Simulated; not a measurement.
# SiS3 (P6/mmm): further runs

Aim: see how the results for SiS3 move with the level of theory and the settings. Levels: PBE+D3(BJ)+ATM, PBE-PBEsol. Tasks: band structure, dielectric tensor.

Everything below comes from runs of the program. Logs are shortened: lines on timing, memory, paths and dates and some standing lists are left out, and cuts for length are marked.

## 1. The structure

Symmetry: P6/mmm, No. 191, hexagonal system. Conventional cell: a = 4.154 Å, b = 4.154 Å, c = 6.344 Å, α = 90.00°, β = 90.00°, γ = 120.00°. Si (site symmetry 6/mmm) has 2 S at 1.24 Å as nearest neighbours. Around S (site symmetry 6mm) lie 1 Si at 1.24 Å. S (site symmetry 6/mmm) is surrounded by 2 S at 1.93 Å.

The cell was built by a generator and needn't be a form met in nature.

## 2. Band structure, PBE+D3(BJ)+ATM (cell strained at random)

Input file input.yaml:

```yaml
crystal:
  lattice:
    - [4.18993, 0.006887, -0.020562]
    - [-2.089, 3.567076, 0.021099]
    - [-0.031401, 0.019076, 6.337744]
  atoms:
    - { symbol: Si, position: [0.0, 0.0, 0.0] }
    - { symbol: S, position: [0.0, 0.0, 0.8048107] }
    - { symbol: S, position: [0.0, 0.0, 0.1951893] }
    - { symbol: S, position: [0.0, 0.0, 0.5] }
kpoints:
  mp_grid: { grid: [7, 7, 4] }
  band_path:
    path: [[0.5, 0.0, 0.0], [0.0, 0.0, 0.0], [0.0, 0.0, -0.5]]
    npoints: 6
scf:
  occupations: { method: fermi_dirac, width: 0.01 }
hamiltonian:
  xc: pbe
  dispersion: d3bjatm
  pseudopotentials: { kind: all_electron, datasets: crystal }
output:
  forces: true
  stress: true
  eigenvalues: true
basis:
  xc_grid: 1
```

Potentials or basis: all-electron PAW datasets made for the crystal.

On the command line:

```sh
$ dft run input.yaml --threads 2 --pin off --max-ram 6144MiB --backend cpu --events-out ev --progress --plain --runs-dir out
```

Log:

```text
Warning: RAYON_NUM_THREADS=2 ignored (pool sized by the plan → 2); use --threads N
hamiltonian.pseudopotentials.datasets: crystal makes datasets for this crystal and solves the spheres of its atoms anew in each pass: cutoff 1080.0 eV, the density's 5400.0 eV; for an error of 0.50 meV an atom under PBE, 2.0 meV for the cell; an energy difference from a run of another recipe may be off by several times the error for the cell, under r2SCAN by more, where some 0.1 meV an atom stays at smaller errors; Si in spheres of 0.614 Å, 12 of its electrons in bands; S in spheres of 0.619 Å, 14 of its electrons in bands
Engine: dft, x86_64-unknown-linux-gnu
Pseudopotentials: kind: all_electron
Pseudopotential: Si, paw, valence charge 12, recommended cutoff 1080 eV (normal), crystal/all_electron/pbe/scalar/gaussian/Si, Koelling and Harmon's equation, gaussian nucleus
Pseudopotential: S, paw, valence charge 14, recommended cutoff 1080 eV (normal), crystal/all_electron/pbe/scalar/gaussian/S, Koelling and Harmon's equation, gaussian nucleus
Functional definition: PBE
  parameter kappa = 0.804
  parameter beta = 0.06672455060314922
  exchange = pbe_x(kappa = kappa, mu = beta*pi^2/3)
  correlation = pbe_c(beta = beta)
Crystal: 4 atoms, lattice volume = 94.811 Å³
Basis set: ecut = 1080 eV, 7633 PW (Γ)
Bands: 33, of which v1, the nominal top of the filled ones, is band 27 counted from 1 (26 counted from 0)
Symmetry: 2 space group operations
Space group: P-1 (ITA 2), of the structure as read, at distance tolerance 4.6e-5 Å
k-points: 99 of 196
Non-local potential: Si, projectors of the file, l = 0: 2, l = 1: 2
Non-local potential: S, projectors of the file, l = 0: 2, l = 1: 2
PAW form: soft (Blöchl's): semilocal exchange-correlation on the pseudo side does not see the compensation charge
PAW one-centre angular grid: Si, 110 points (default); XC on its mesh's 1733 points in the sphere
PAW one-centre angular grid: S, 110 points (default); XC on its mesh's 1723 points in the sphere
Initial density: superposition of atomic densities (neutral atoms: chi_scale 0, normalization atom)
Initial wavefunctions: pseudopotential atomic-orbital guess
Functional: x = pbe(κ = 0.804, μ = 0.2195149727645171), c = pbe(β = 0.06672455060314922)
iter 1 solved again at ethr=3.00e-2 eV; its pass at ethr=1.00e-1 eV (dr2=1.62e1 eV) is discarded
SCF iter   1: F=—  HF=-40435.222885 eV  |F-HF|=—  |Δ(HF+E_count)|=         —  Δρ=1.50e-1  dr2=2.17e1  ethr=3.00e-2  ⟨swp⟩=4.4  Hψ=18812  notcnv=0
preconditioner: auto → Resta (q_TF=auto, 2.484 Å⁻¹)  ε∞=2.8  [insulator: Δε(μ)=2.110 eV  Ē_g=13.472 eV  σ=0.010 eV  W_gap=1.00  n_scr=22 (ndim 8)  ℏωp=17.9 eV  f_vac=0.207  D(μ)=0.00/eV (n_scr^D=0)  ε∞_Penn≈2.8]
SCF iter   2: F=—  HF=-40428.239493 eV  |F-HF|=—  |Δ(HF+E_count)|=    6.98e0  Δρ=4.65e-2  dr2=2.36e0  ethr=3.00e-2  ⟨swp⟩=3.7  Hψ=7930  notcnv=0  defer=16
iter 3 solved again at ethr=4.14e-4 eV; its pass at ethr=4.38e-3 eV (dr2=2.24e-1 eV) is discarded
SCF iter   3: F=—  HF=-40427.519475 eV  |F-HF|=—  |Δ(HF+E_count)|=   7.20e-1  Δρ=1.26e-2  dr2=2.33e-1  ethr=4.14e-4  ⟨swp⟩=5.3  Hψ=16519  notcnv=0  defer=110
SCF iter   4: F=—  HF=-40427.485443 eV  |F-HF|=—  |Δ(HF+E_count)|=   3.40e-2  Δρ=3.91e-3  dr2=2.53e-2  ethr=4.14e-4  ⟨swp⟩=4.1  Hψ=7818  notcnv=0  defer=11
SCF iter   5: F=—  HF=-40427.496622 eV  |F-HF|=—  |Δ(HF+E_count)|=   1.12e-2  Δρ=1.17e-3  dr2=2.02e-3  ethr=4.69e-5  ⟨swp⟩=4.4  Hψ=8007  notcnv=0  defer=28
SCF iter   6: F=—  HF=-40427.498341 eV  |F-HF|=—  |Δ(HF+E_count)|=   1.72e-3  Δρ=4.57e-4  dr2=2.26e-4  ethr=3.75e-6  ⟨swp⟩=5.8  Hψ=9260  notcnv=0  defer=60
SCF iter   7: F=—  HF=-40427.498767 eV  |F-HF|=—  |Δ(HF+E_count)|=   4.26e-4  Δρ=9.28e-5  dr2=1.67e-5  ethr=4.18e-7  ⟨swp⟩=3.9  Hψ=7973  notcnv=0  defer=31
SCF iter   8: F=—  HF=-40427.498774 eV  |F-HF|=—  |Δ(HF+E_count)|=   6.51e-6  Δρ=3.08e-5  dr2=8.38e-7  ethr=3.10e-8  ⟨swp⟩=4.2  Hψ=7129  notcnv=0  defer=16
SCF iter   9: F=-40427.498776 eV  HF=-40427.498776 eV  |F-HF|=5.86e-8  |Δ(HF+E_count)|=   2.20e-6  Δρ=7.69e-6  dr2=7.33e-8  ethr=1.55e-9  ⟨swp⟩=4.2  Hψ=7401  notcnv=0  defer=12
SCF 1 converged in 9 iterations: F = -40427.498778 eV  dr2 = 7.33e-8
  Residual-converged pass: ⟨swp⟩=5.1  Hψ=9441  notcnv=0  max |occ|·‖R‖ = 6.5e-6 eV (tolerance 6.7e-6 eV)  dr2=8.44e-8  dr2_onsite=2.98e-8  max |Δocc| = 0.0e0
NSCF: frozen V_eff on 13 k-points
SCF converged after 9 iterations
Free energy (F): -40427.498778 eV
Harris-Foulkes:  -40427.498778 eV  (|F-HF|=5.86e-8)
Internal energy: -40427.498778 eV  (E = F + TS)
E sigma→0 (E₀):  -40427.498778 eV
Past the cutoff: the bands carry plane waves up to 1.75 times it, of which those up to 1.5 times it add -0.000407 eV an atom, each by itself; the spheres take 0.000564 eV an atom off the energy for waves past 1.75 times it
By the cutoff:   a pressure is off by up to 0.009 GPa (1.2 times the spheres' own share and the shells' term, over an atom's volume, and 0.004 GPa: a bound that held against runs at twice the plane waves)
Past the cutoffs: a stress includes 0.0021 GPa for waves and charges beyond them, in addition to the slope of what the spheres take
In the spheres:  the bands' charges fall short by 2.7e-6 e at most (sound up to 1e-3)
Fermi energy:    5.939938 eV
--- Per-component energies (eV) ---
  E_band       = -4672.913744
  E_kinetic    = 1605.334315
  E_local      = -17344.259263  (includes V_loc(G=0)·N_el)
  E_nonlocal   = -2147.705110
  E_hartree    = 6898.301101
  E_xc         = -438.629799
  E_vxc        = -570.643265  (∫ρ·V_xc dr)
  E_paw        = -42163.252137  (= ΣΔE_a)
  E_vpaw       = -16443.732480  (= ΣTr[D̂ρ^β])
  E_ewald      = -3267.754055
  E_disp       = -1.022500  (pairwise vdW)
  E_smearing   = -0.000000  (= −TS)
  E_closure    = 16431.488670  (closes the sum)
  Σ components = -40427.498778   (vs F -40427.498778, Δ=0.00e0)
  The terms above E_closure are by the made datasets' own strengths, without shells solved beside the bands.
--- Forces (eV/Å), atoms counted from 1 ---
  atom   1  Si     0.00000000     0.00000000     0.00000000
  atom   2  S      0.51935529    -0.31535661  -105.60507946
  atom   3  S     -0.51935529     0.31535661   105.60507946
  atom   4  S      0.00000000     0.00000000     0.00000000
  max |Σ_I F_I| component: 0.00e0 eV/Å
--- Stress (GPa, compression-positive) ---
       -1.173644      -0.015872      -2.638283
       -0.015872      -1.110232       1.604012
       -2.638283       1.604012     521.222750
  P = ⅓ Tr σ = 172.9796 GPa (1729.796 kbar)
--- Band table (eV; the first three rows and the last of 99) ---
  k-point 0: bands = ["-201.8292", "-201.8284", "-199.4114", "-147.0117", "-146.9597", "-146.2000", "-146.2000", "-146.1996", "-146.1996", "-144.4431", "-144.0527", "-144.0525", "-131.6902", "-89.2572", "-86.8105", "-86.8105", "-13.0664", "-10.3744", "-8.4838", "-2.2319", "-1.8531", "-1.8280", "0.3789", "0.3967", "2.9774", "3.7828", "3.8129", "6.3808", "9.6233", "9.7836"]
  k-point 1: bands = ["-201.8292", "-201.8284", "-199.4114", "-147.0117", "-146.9597", "-146.2000", "-146.2000", "-146.1996", "-146.1996", "-144.4431", "-144.0527", "-144.0525", "-131.6902", "-89.2572", "-86.8105", "-86.8105", "-12.9152", "-11.0310", "-7.4752", "-3.3130", "-1.7945", "-1.7695", "0.1671", "0.1866", "4.0823", "4.2064", "4.2339", "6.4803", "9.0018", "9.6998"]
  k-point 2: bands = ["-201.8292", "-201.8284", "-199.4114", "-147.0117", "-146.9596", "-146.2000", "-146.2000", "-146.1996", "-146.1996", "-144.4431", "-144.0527", "-144.0525", "-131.6902", "-89.2572", "-86.8105", "-86.8105", "-12.6869", "-11.5742", "-6.1734", "-4.7331", "-1.7274", "-1.7028", "-0.0315", "-0.0107", "4.6787", "4.7034", "5.2670", "6.5640", "8.5384", "9.1012"]
  k-point 98: bands = ["-201.8292", "-201.8284", "-199.4114", "-147.0117", "-146.9597", "-146.2000", "-146.2000", "-146.1996", "-146.1996", "-144.4431", "-144.0527", "-144.0525", "-131.6902", "-89.2572", "-86.8105", "-86.8105", "-12.7928", "-10.9267", "-7.3706", "-3.2443", "-2.5715", "-2.0661", "-0.4234", "-0.0374", "3.3374", "3.9081", "4.2690", "8.2005", "9.0548", "9.6016"]
```

It took 4.5 min on 2 threads of Intel Xeon at 2.50GHz (Skylake/Cascade Lake), shared host; peak memory 3.6 GiB.

What came out:

- Free energy: -40427.4988 eV
- Pressure: 173.0 GPa
- Largest force: 105.607 eV/Å
- Band gap on the k mesh: 0.90 eV, indirect (least direct gap 1.30 eV)
- Band gap along the path: 1.11 eV, indirect (least direct gap 1.30 eV)

Forces on the atoms (eV/Å):
```
Si     0.000    0.000    0.000
S      0.519   -0.315 -105.605
S     -0.519    0.315  105.605
S      0.000    0.000    0.000
```

Levels at the corners of the path, in eV from the valence-band top:
| point | band 25 | band 26 | band 27 | band 28 | band 29 | band 30 |
| --- | --- | --- | --- | --- | --- | --- |
| X | -2.67 | -2.07 | -1.71 | 2.27 | 5.31 | 6.04 |
| Γ | -2.29 | -1.48 | -1.45 | 1.11 | 4.36 | 4.52 |
| Y | -0.59 | -0.56 | 0.00 | 1.30 | 3.27 | 3.83 |

(Part 1 of 2 ends here.)
